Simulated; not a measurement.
Method: DFT PBE, scalar-relativistic, plane waves, PAW. All cells share a 420 eV cutoff and Γ-centred k meshes spaced at most about 0.3 Å⁻¹ (about 0.25 or finer for metals, 2π included). No spin polarisation.

Temperature and zero-point effects are left out.

Question: Order these relaxed structures of Ta₃RhN₄ by energy, lowest first, with the energy over the lowest of them.
A.

```
Ta Rh N
1.0
     4.75100    0.00000    0.00000
     0.00000    4.75100    0.00000
     0.00000    0.00000    4.75100
Ta Rh N
3 1 4
Direct
  0.00000 0.50000 0.50000
  0.50000 0.00000 0.50000
  0.50000 0.50000 0.00000
  0.00000 0.00000 0.00000
  0.26653 0.26653 0.26653
  0.73347 0.73347 0.26653
  0.73347 0.26653 0.73347
  0.26653 0.73347 0.73347
```

B.

```
Ta Rh N
1.0
     2.98956    0.00000    0.00000
     0.00000    2.98956    0.00000
     0.00000    0.00000   10.04679
Ta Rh N
3 1 4
Cartesian
  1.4948 1.4948 7.9922
  0.0000 0.0000 5.0234
  1.4948 1.4948 2.0546
  0.0000 0.0000 0.0000
  0.0000 0.0000 2.8431
  1.4948 1.4948 0.0000
  0.0000 0.0000 7.2037
  1.4948 1.4948 5.0234
```

Answer: B (0 meV/atom), A (40 meV/atom). Forms: B P4/mmm; A P-43m. Counting N atoms around Rh and Ta (those within 1.25 times the shortest such distance or 1.15 times the sum of covalent radii; a plus sign parts nearer from farther groups; a slash parts the counts of unlike sites): B has Ta 1+4/6, Rh 4; A has Ta 4, Rh 4. Both come from invented guesses.

These runs have no spin–orbit coupling, which can matter for Ta. Cells relaxed within their symmetry can be saddle points. Some types were kept out of the candidates beforehand, so the set may lack a known form.
